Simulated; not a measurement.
## K2ThMo3O12 at a changed volume — ¹⁷O NMR of the central transition

Cell: a measured structure from the Crystallography Open Database (COD), relaxed with PBE at fixed cell and then changed (volume scaled by 1.03).

```cif
data_K2ThMo3O12
_symmetry_space_group_name_H-M 'C2/c'
_symmetry_Int_Tables_number 15
_cell_length_a 17.8238
_cell_length_b 12.2632
_cell_length_c 5.4220
_cell_angle_alpha 90.000
_cell_angle_beta 105.756
_cell_angle_gamma 90.000
loop_
_atom_site_label
_atom_site_type_symbol
_atom_site_symmetry_multiplicity
_atom_site_Wyckoff_symbol
_atom_site_fract_x
_atom_site_fract_y
_atom_site_fract_z
K K 8 f 0.6673 0.8778 0.9229
Th Th 4 e 0.5000 0.3716 0.2500
Mo7 Mo 4 e 0.5000 0.1427 0.7500
Mo9 Mo 8 f 0.8430 0.8889 0.6017
O13 O 8 f 0.9257 0.9603 0.8485
O17 O 8 f 0.4257 0.0601 0.5646
O21 O 8 f 0.7746 0.9718 0.3884
O25 O 8 f 0.7929 0.7996 0.7501
O29 O 8 f 0.4575 0.2271 0.9608
O33 O 8 f 0.6093 0.6883 0.6013
```

One atom of each set is listed; the run and its k-mesh use a cell of 36 atoms with edges of 10.82, 10.82, 5.42 Å.

All values are calculated (DFT, PBE, plane waves and PAW, scalar-relativistic, 420 eV cutoff, Γ-centred 2×2×4 k-points, Fermi–Dirac smearing 0.02 eV), not measured.

¹⁷O has I = 5/2 and Q = -25.58 mb (Pyykkö 2018); at 7.05 T its Larmor frequency is ν₀ = 40.7 MHz. Only the quadrupole interaction is simulated: positions count from each site's isotropic chemical shift, and J coupling is left out, as are shift anisotropy and dipolar coupling, which fast spinning averages.

Question: What does the ¹⁷O spectrum (fast magic-angle spinning) show for each site?

Answer: 

```
site                                                     first shell  C_Q (MHz)     η  P_Q (MHz)  δ_QIS (ppm)  breadth (kHz)
 O13        1 Mo at 1.91 Å; also 2 Th at 2.47–2.58 Å, 1 Mo at 2.93 Å      -2.34  0.28       2.37        -20.4           1.90
 O17                         1 Mo at 1.75 Å; also 2 K at 2.79–2.82 Å       1.37  0.25       1.38        -6.92          0.642
 O21         1 Mo at 1.76 Å; also 2 K at 2.70–2.96 Å, 1 Mo at 2.80 Å       1.51  0.45       1.56        -8.80          0.831
 O25                         1 Mo at 1.74 Å; also 2 K at 2.77–2.82 Å       1.45  0.25       1.46        -7.74          0.718
 O29  1 Mo at 1.85 Å, 1 Th at 2.35 Å, angle 136°; also 1 K at 2.79 Å      -2.25  0.61       2.38        -20.6           1.94
 O33              1 Mo at 1.83 Å; also 1 Th at 2.42 Å, 1 K at 2.92 Å      -1.99  0.89       2.24        -18.1           1.65
```

δ_QIS = −(ν_Q²/30ν₀²)[I(I+1) − 3/4](1 + η²/3) × 10⁶ ppm with ν_Q = 3|C_Q|/[2I(2I−1)]; it falls as 1/B₀² in ppm, and the breadth as 1/B₀ in kHz.

At O13 V_zz points along its bond to Mo (within 8°).

Without spin–orbit coupling the gradients at and beside Th can be off by some per cent, at some sites by more. The atoms aren't relaxed in the changed cell (largest force 0.8 eV/Å).

Hardware: 1 thread of Arm Neoverse V2 (aarch64; 8 cores open to the job, memory cap 3.0 GiB, no GPU), a shared host with a load of 0.1 a core. Wall time 1.9 min, CPU time 1.9 min, peak memory 1.4 GiB.
